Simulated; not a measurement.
Free-standing sheet of Nb₂CS₂ (a trial structure of the M2XT2 hcp type):

```
Nb C S
1.0
     3.20594    0.00000    0.00000
    -1.60297    2.77643    0.00000
     0.00000    0.00000   36.06217
Nb C S
2 1 2
Cartesian
  0.0000 1.8510 18.2357
  1.6030 0.9255 15.7643
  0.0000 0.0000 17.0000
  0.0000 0.0000 19.8975
  0.0000 0.0000 14.1025
```

Level of theory: DFT PBE+D3(BJ), scalar-relativistic, plane waves, PAW. Plane waves to 420 eV, a k mesh through Γ of 12×12×1 on the computed 5-atom cell and Gaussian smearing (0.10 eV); no spin polarisation. The sheet is isolated along c (Coulomb cut-off).

Without a field its gap is none (metal or semimetal).

(1) An external electric field is applied along +c with the atoms held. How do the gap, the energy and the largest force respond?

Results:

(1)
| field (V/Å) | gap | ΔE (meV/cell) | largest force (eV/Å) |
| --- | --- | --- | --- |
| -0.20 | none (metal or semimetal) | -7.6 | 0.014 |
| +0.10 | none (metal or semimetal) | -1.9 | 0.008 |
| +0.20 | none (metal or semimetal) | -7.6 | 0.014 |
| +0.35 | none (metal or semimetal) | -23.3 | 0.024 |

Cost: 5 timed runs behind this (PBE+D3(BJ) single point; inputs of 5 atoms) took 16 to 78 s of wall time each (median 16 s), on one thread (processor not recorded). The program was a development build.
